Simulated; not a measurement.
Method: DFT PBE, scalar-relativistic, plane waves, PAW, and for the lanthanide a 4f-in-core norm-conserving potential. All cells share a 690 eV cutoff and Γ-centred k meshes spaced at most about 0.3 Å⁻¹ (about 0.25 or finer for metals, 2π included). No spin polarisation.

These are static total energies at zero pressure.

Two forms of Tm2CdC2 were relaxed alike.

1.

```yaml
crystal:
  lattice:
    - [3.71390, 0.00000, 0.00000]
    - [-1.85695, 3.21633, 0.00000]
    - [0.00000, 0.00000, 7.04437]
  atoms:
    - { symbol: Tm, position: [0.66667, 0.33333, 0.20078] }
    - { symbol: Tm, position: [0.66667, 0.33333, 0.79922] }
    - { symbol: Cd, position: [0.00000, 0.00000, 0.50000] }
    - { symbol: C, position: [0.00000, 0.00000, 0.00000] }
    - { symbol: C, position: [0.33333, 0.66667, 0.50000] }
```

2.

```yaml
crystal:
  lattice:
    - [4.26020, 0.00000, 0.00000]
    - [-2.13010, 3.68944, 0.00000]
    - [0.00000, 0.00000, 5.29842]
  atoms:
    - { symbol: Tm, position: [0.66667, 0.33333, 0.28570] }
    - { symbol: Tm, position: [0.33333, 0.66667, 0.71430] }
    - { symbol: Cd, position: [0.00000, 0.00000, 0.00000] }
    - { symbol: C, position: [0.66667, 0.33333, 0.75231] }
    - { symbol: C, position: [0.33333, 0.66667, 0.24769] }
```

Question: Which form is favoured at zero pressure, and by what margin per atom?

Answer: Cell 2 is lower, by 199 meV/atom. Cell 1 has space group P-6m2 (No. 187), 16.8 Å³/atom and no gap on its mesh; cell 2 has space group P-3m1 (No. 164), 16.7 Å³/atom and no gap. Counting C atoms around Cd and Tm (those within 1.25 times the shortest such distance or 1.15 times the sum of covalent radii, 1.27 where that leaves under three; a plus sign parts nearer from farther groups; the shortest distance is added where it exceeds 1.18 times the sum of covalent radii), cell 1 has Tm 3+3, Cd 3 and cell 2 has Tm 4+1, Cd 6 from 2.8 Å. Even the lower one lies +0.17 eV/atom against the reference forms of the elements (uncorrected), so neither is stable at this level. In cell 1, Tm has 3 C at 2.57 Å, 1 Tm at 2.83 Å, 3 C at 3.01 Å and 3 Cd at 3.01 Å; Cd has 3 C at 2.14 Å and 6 Tm at 3.01 Å; around C on its first site lie 6 Tm at 2.57 Å; 1 more site not described. In cell 2, Tm is surrounded by 4 C at 2.47 Å, 1 C at 2.83 Å and 3 Cd at 2.89 Å; Cd has 6 C at 2.79 Å and 6 Tm at 2.89 Å; around C lie 4 Tm at 2.47 Å, 3 Cd at 2.79 Å and 1 Tm at 2.83 Å. Both come from invented guesses.

Cells relaxed within their symmetry can be saddle points.

The lanthanide is trivalent by construction, without f bands, f moments or other valences.
